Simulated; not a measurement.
# Convergence notes, G0W0 on InGaP2 (ordering on zincblende)

An ordered 4-atom cell of InGaP2 on the zincblende lattice (P-4m2), relaxed with r2SCAN; one-shot G0W0 without spin-orbit coupling. No spin polarisation and no zero-point or thermal motion; the cell was built from a prototype and may be hypothetical.

```
CELL_PARAMETERS angstrom
4.00433 0.00000 0.00000
0.00000 4.00433 0.00000
0.00000 0.00000 5.71260
ATOMIC_POSITIONS crystal
Ga 0.00000 0.00000 0.00000
P 0.00000 0.50000 0.22865
In 0.50000 0.50000 0.50000
P 0.50000 0.00000 0.77135
```

Gaps are read over the mesh points alone. G0W0 values are finite-basis, finite-mesh values.

| start | potentials | frequency model | mesh | empty bands | screening cutoff (eV) | Kohn-Sham gap (eV) | G0W0 gap (eV) |
| --- | --- | --- | --- | --- | --- | --- | --- |
| PBE | PAW | contour deformation | 4×4×4 | 207 | 100 | 0.92 | 1.58 |
| PBE | PAW | contour deformation | 4×4×4 | 502 | 180 | 0.92 | 1.55 |
| PBE | PAW | contour deformation | 4×4×4 | 974 | 260 | 0.92 | 1.49 |
| HSE06 | PAW | contour deformation | 4×4×4 | 502 | 180 | 1.78 | 1.98 |
| r2SCAN | PAW | contour deformation | 4×4×4 | 502 | 180 | 1.36 | 1.80 |
| PBE0 | PAW | contour deformation | 4×4×4 | 502 | 180 | 2.42 | 2.15 |
| PBE | PAW | Godby-Needs pole | 4×4×4 | 502 | 180 | 0.92 | 1.60 |
| PBE | PAW | contour deformation | 6×6×4 | 148 | 80 | 0.92 | 1.60 |
| PBE | norm-conserving | contour deformation | 4×4×4 | 502 | 180 | 0.91 | 1.56 |

G0W0 moves the gap on the mesh from 0.92 eV (PBE) to 1.49 eV (direct at Γ). Renormalisation factors Z lie between 0.72 and 0.78.

Raising bands and cutoff together moves the gap by -0.03 eV (100 to 180 eV), then -0.06 eV (180 to 260 eV); the last step is still large, so the basis limit isn't reached. Starting from HSE06 (1.78 eV against PBE's 0.92 eV) gives 1.98 eV, +0.43 eV from G0W0@PBE at the same screening cutoff. Starting from r2SCAN (1.36 eV against PBE's 0.92 eV) gives 1.80 eV, +0.25 eV from G0W0@PBE at the same screening cutoff. Starting from PBE0 (2.42 eV against PBE's 0.92 eV) gives 2.15 eV, +0.60 eV from G0W0@PBE at the same screening cutoff. The Godby-Needs plasmon pole differs from contour deformation by +0.05 eV. Norm-conserving potentials (wave cutoff 1088 eV against 420 eV) shift the quasiparticle gap by +0.01 eV and the PBE gap by -0.01 eV. On these meshes the dielectric constant comes out too large, which adds an error that these runs don't bound. r2SCAN runs take a wave cutoff of 500 eV.

The program warns that the k mesh is coarse for exact exchange in some of these runs, so their gaps aren't converged.

With a shallow d shell on the cation, G0W0 converges slowly in bands and cutoff, so these values are in doubt.

Time and hardware: 9 timed runs behind this (inputs of 4 atoms) took 8.3 to 77 s of wall time each (median 22 s), on one NVIDIA H100 GPU, with 2 threads of AMD EPYC 7R13 (Zen 3). The hosts were shared, and the program was a development build.
